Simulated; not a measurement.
Equilibrium properties in the diamond structure, computed with r²SCAN (all-electron LAPW, point nucleus), no spin polarisation, no spin–orbit coupling, Fermi–Dirac smearing of 0.1 eV, k-spacing 0.17 to 0.19 Å⁻¹:

```csv
crystal,a₀ (Å),V₀ (Å³/atom),B₀ (GPa)
Cl,6.438,33.36,18.8
Ga,5.776,24.09,44
Ge,5.677,22.87,71
Se,6.290,31.11,42
Sn,6.569,35.43,43
Te,7.146,45.62,28
```

(1) Give the same for Br, Sb, As.

Answers

(1) 
```csv
crystal,a₀ (Å),V₀ (Å³/atom),B₀ (GPa)
Br,6.991,42.71,15.5
Sb,6.946,41.89,34
As,6.061,27.83,50
```

Model structures, not the usual forms at ambient conditions (metastable or hypothetical): Cl, Ga, As, Se, Br, Sb, Te.
